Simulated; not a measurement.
# A trial form of AlC

Computed with an electronic-structure code, DFT PBE, scalar-relativistic, plane waves, PAW. Cutoff 420 eV, Gaussian smearing, Γ-centred meshes. Cell and atoms relax first on a coarse mesh, the cell is then made exact in the group found at 0.06 to 0.08 Å, and last on a converged mesh; the steps can't lower the symmetry of their start. No spin polarisation.

This trial cell of AlC was written down by chemical analogy (P-3m1, No. 164). Its size is a guess.

```
Al C
1.0
     3.20000    0.00000    0.00000
    -1.60000    2.77128    0.00000
     0.00000    0.00000    6.10000
Al C
2 2
Direct
  0.66667 0.33333 0.74600
  0.33333 0.66667 0.25400
  0.00000 0.00000 0.12700
  0.00000 0.00000 0.87300
```

Formation energies are uncorrected and refer to the elements' standard structures at the same level.

Q: Where does the relaxation end?

A: The symmetry stays P-3m1 (No. 164). The volume per atom shrinks by 10.1 %, from 13.5 to 12.2 Å³. The shortest distance goes from 1.55 Å (C–C) to 1.34 Å (C–C). Conventional cell: a = 3.107 Å, c = 5.818 Å. Al is surrounded by 3 C at 2.08 Å; C has 1 C at 1.34 Å and 3 Al at 2.08 Å.

```cif
data_structure
_symmetry_space_group_name_H-M 'P 1'
_symmetry_Int_Tables_number 1
_cell_length_a 3.1067
_cell_length_b 3.1067
_cell_length_c 5.8177
_cell_angle_alpha 90.000
_cell_angle_beta 90.000
_cell_angle_gamma 120.000
_cell_volume 48.63
loop_
_atom_site_label
_atom_site_type_symbol
_atom_site_fract_x
_atom_site_fract_y
_atom_site_fract_z
_atom_site_occupancy
Al1 Al 0.66667 0.33333 0.70443 1
Al2 Al 0.33333 0.66667 0.29557 1
C1 C 0.00000 0.00000 0.11550 1
C2 C 0.00000 0.00000 0.88450 1
```

Q: Give its energy and gap.

A:

| Item | Value |
| --- | --- |
| Energy over the elements | +0.36 eV/atom |
| Gap on the 12×12×6 mesh of the 4-atom cell | 0 eV (a metal) |

The separate elements lie lower, so it is unstable against them.

The last run used Gaussian smearing of 0.10 eV. The reference form of C is held partly by dispersion forces, which this level lacks. A later test with randomly moved atoms came back to the same energy, though modes that don't fit the test's cell weren't probed. Another cell of the same search, in P1, lies 160 meV/atom lower, so this cell isn't the stable form at this level.

Wall time of the runs, where recorded: PBE single point (2 runs, 4 atoms), 4 to 4.1 s each on one thread; PBE cell relaxation (4 runs, 4 to 12 atoms), 5.9 s to 4.3 min each on 1 to 4 threads. They ran on Arm Neoverse V1. Launch command of the longest: `dft run input.yaml --threads 4 --pin off --max-ram 10240MiB --backend cpu --events-out ev --progress --plain --runs-dir out`. This isn't a like-for-like benchmark. The hosts were shared with other jobs. The program was a development build.
